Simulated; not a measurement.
Method: DFT PBE, scalar-relativistic, plane waves, PAW. Settings of the last relaxation (16-atom cell): 420 eV, 4×4×4 k points, Gaussian smearing of 0.02 eV, no spin polarisation.

Formation energies are uncorrected and count from the elements' standard states at the same level.

Question: Find a candidate orthorhombic semiconductor that holds Te and 1 more element, with a gap near 2.3 eV, a formation energy near −0.30 eV/atom and a density near 4.75 g/cm³, in a cell of 16 atoms. Its symmetry should be Pbca (No. 61).

Answer: BeTe, space group Pbca (No. 61). Be is surrounded by 4 Te at 2.44–2.48 Å; around Te lie 4 Be at 2.44–2.48 Å.

```cif
data_structure
_symmetry_space_group_name_H-M 'Pbca'
_symmetry_Int_Tables_number 61
_cell_length_a 6.8350
_cell_length_b 8.0223
_cell_length_c 6.9661
_cell_angle_alpha 90.000
_cell_angle_beta 90.000
_cell_angle_gamma 90.000
_cell_volume 381.97
loop_
_atom_site_label
_atom_site_type_symbol
_atom_site_symmetry_multiplicity
_atom_site_Wyckoff_symbol
_atom_site_fract_x
_atom_site_fract_y
_atom_site_fract_z
_atom_site_occupancy
Be1 Be 8 c 0.83641 0.86729 0.58693 1
Te1 Te 8 c 0.69879 0.86669 0.90946 1
```

| Quantity | Value |
| --- | --- |
| Volume per atom | 23.87 Å³ |
| Density | 4.75 g/cm³ |
| Formation energy | −0.296 eV/atom |
| Gap on the 4×4×4 mesh of the 16-atom cell | 2.27 eV |

The cell was found from a structure generator's guess, not taken from experiment. The answer needn't be unique; the calculation gave this one.

These runs have no spin–orbit coupling, which can matter for Te. Kohn–Sham gaps at this level usually fall short of measured ones. The missing spin–orbit coupling can work the other way here. The reference form of Te is held partly by dispersion forces, which this level lacks. A later test with randomly moved atoms came back to the same energy, though modes that don't fit the test's cell weren't probed.

Wall times with 16 atoms in the input, where recorded: PBE single point, 8.7 s; PBE cell relaxation, 35 s. They ran on 4 threads of Arm Neoverse V1. Launch command: `dft run input.yaml --threads 4 --pin off --max-ram 8192MiB --backend cpu --events-out ev --progress --plain --runs-dir out`. The times give a sense of scale, and aren't a controlled comparison. The hosts were shared, and the program was a development build.
